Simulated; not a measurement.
All numbers below come from DFT PBE, scalar-relativistic, plane waves, PAW. All cells share a 420 eV cutoff and Γ-centred k meshes spaced about 0.3 Å⁻¹ or finer (0.25 for metals, 2π included). No spin polarisation.

These are static total energies at zero pressure.

Two relaxed structures of CdSn5O:

A.

Space group I-4m2 (No. 119). a = 6.908 Å, b = 6.908 Å, c = 7.950 Å, α = 90.00°, β = 90.00°, γ = 90.00°
```csv
atom,site,symmetry,x,y,z
Cd,2d,-4m2,0.5000,0.0000,0.2500
Sn,8g,..2,0.2629,0.2629,0.5000
Sn,2c,-4m2,0.0000,0.5000,0.2500
O,2a,-4m2,0.0000,0.0000,0.0000
```

B.

Space group P4/nmm:1 (No. 129). a = 3.373 Å, b = 3.373 Å, c = 29.379 Å, α = 90.00°, β = 90.00°, γ = 90.00°
```
atom  site  symmetry       x       y       z
  Cd    2c       4mm  0.5000  0.0000  0.0412
  Sn    2c       4mm  0.5000  0.0000  0.7056
  Sn    2c       4mm  0.0000  0.5000  0.6237
  Sn    2c       4mm  0.5000  0.0000  0.5404
  Sn    2c       4mm  0.5000  0.0000  0.8723
  Sn    2c       4mm  0.0000  0.5000  0.7878
   O    2c       4mm  0.5000  0.0000  0.9597
```

Question: Which form is favoured at zero pressure, and by what margin per atom?

Answer: B is lower, by 73 meV/atom. A has space group I-4m2 (No. 119), 27.1 Å³/atom and no gap on its mesh; B has space group P4/nmm (No. 129), 23.9 Å³/atom and no gap. Counting Cd or Sn atoms around O (for each partner element, those within 1.25 times its shortest distance or 1.15 times the sum of covalent radii, where it is the nearest in units of that sum or under 1.3), A has O 4 and B has O 6. The denser one is the lower, and pressure would at first widen the difference. Both come from trial cells of a structure search, whose lowest cell (P4/nmm, 24.8 Å³/atom) lies 71 meV/atom below the lower of the two.

Cells relaxed within their symmetry can be saddle points. Some candidate types were left out of the draw beforehand, so a known form may be missing.

Run times: 3 of the runs behind this (PBE cell relaxation; inputs of 7 to 14 atoms) took 11 to 21 min of wall time each, on one thread of Intel Xeon at 2.5 GHz (Skylake/Cascade Lake). Launch command: `dft run input.yaml --threads 1 --pin off --max-ram 2560MiB --backend cpu --events-out ev --progress --plain --runs-dir out`. The hosts were shared with other jobs. The program was a development build.
